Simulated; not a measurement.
Is this CoSi6Ni2 structure stable?

It was reached by relaxing an invented guess, and it needn't be the stable form of this composition.

Theory: DFT PBE, scalar-relativistic, plane waves, PAW. Settings of the last relaxation (9-atom cell): 420 eV, 14×14×14 k points, Gaussian smearing of 0.10 eV, no spin polarisation.

```cif
data_structure
_symmetry_space_group_name_H-M 'P 1'
_symmetry_Int_Tables_number 1
_cell_length_a 8.5296
_cell_length_b 8.5296
_cell_length_c 8.5296
_cell_angle_alpha 154.120
_cell_angle_beta 154.120
_cell_angle_gamma 36.925
_cell_volume 118.06
loop_
_atom_site_label
_atom_site_type_symbol
_atom_site_fract_x
_atom_site_fract_y
_atom_site_fract_z
_atom_site_occupancy
Co1 Co 0.00000 0.00000 0.00000 1
Si1 Si 0.75000 0.25000 0.50000 1
Si2 Si 0.41857 0.91857 0.50000 1
Si3 Si 0.08143 0.58143 0.50000 1
Si4 Si 0.91857 0.41857 0.50000 1
Si5 Si 0.58143 0.08143 0.50000 1
Si6 Si 0.25000 0.75000 0.50000 1
Ni1 Ni 0.66759 0.66759 0.00000 1
Ni2 Ni 0.33241 0.33241 0.00000 1
```

Formation energies are uncorrected and refer to the elements' standard structures at the same level.

Q: These tests were run: energy against the elements; random kick, then relaxation without symmetry; phonons at Γ; elastic tensor. What do they show?

A:

| test | result |
| --- | --- |
| energy against the elements | −0.42 eV/atom |
| random kick, then relaxation without symmetry | returns |
| phonons at Γ | lowest optical mode 130 cm⁻¹ |
| elastic tensor | least eigenvalue 43 GPa |

It fails none of these tests. Other phases of the system weren't compared here, so this isn't yet thermodynamic stability. Phonons away from Γ weren't computed.

Trial moments died out on the coarse mesh, so the last step has no spin; another magnetic start might hold. The kick test ran on a coarse mesh. The run for the phonons used a 14×14×14 k mesh and Fermi–Dirac smearing of 0.15 eV. The run for the elastic tensor used a 14×14×14 k mesh and Fermi–Dirac smearing of 0.15 eV.

Wall time of the runs, where recorded: PBE single point (9 atoms), 16 s; PBE cell relaxation (2 runs, 9 atoms), 59 s to 1.8 min each; PBE elastic-constant run (9 atoms), 40 min; PBE phonon run, 62 min. They ran on 4 threads of Intel Xeon at 2.7 GHz. Launch command: `dft run input.yaml --threads 4 --pin off --max-ram 8192MiB --backend cpu --events-out ev --progress --plain --runs-dir out`. This isn't a like-for-like benchmark. The hosts were shared, so the times are rough. The program was a development build.
